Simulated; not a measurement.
**How far is this SnBr₂ from the hull?**

Theory: DFT PBE, scalar-relativistic, plane waves, PAW. All cells share a 420 eV cutoff and Γ-centred k meshes spaced at most about 0.3 Å⁻¹ (2π included). No spin polarisation.

Energies over the elements count from the elements' standard structures at the same level, with no fitted energy shifts. The references include grey tin and crystalline Br.

All energies are static (0 K, no zero-point motion). No dispersion correction is applied, so the spacing and binding between layers, chains or molecules are poorly described (I4/mmm, P-3m1), and this can change margins and order among such cells. The reference form of Br is held partly by dispersion forces, which this level lacks.

The competitors are the elements and 2 reference phases of this chemical system (from databases or known types: SnBr2, SnBr4), relaxed at the same level; other known phases may be missing.

The candidate was reached from: random cell.

```
CELL_PARAMETERS angstrom
-2.87052 2.87052 4.32891
2.87052 -2.87052 4.32891
2.87052 2.87052 -4.32891
ATOMIC_POSITIONS crystal
Sn 0.00000 0.00000 0.00000
Br 0.50000 0.00000 0.50000
Br 0.00000 0.50000 0.50000
```

Question: Where does it stand against these competitors?

Answer: Not the lowest form: another structure of the same formula lies lower. Its formation energy is -0.532 eV/atom. The lowest competing phase at this composition is this:

| phase | space group | source | share of atoms | ΔE_f (eV/atom) |
| --- | --- | --- | --- | --- |
| SnBr2 | P-3m1 (No. 164) | Materials Project | 1.0000 | -0.783 |

The candidate lies 0.25 eV/atom above this phase. The candidate matches no cell in the subsets of the Crystallography Open Database and the Materials Project at hand. A phase this far over the hull is unlikely to be made.
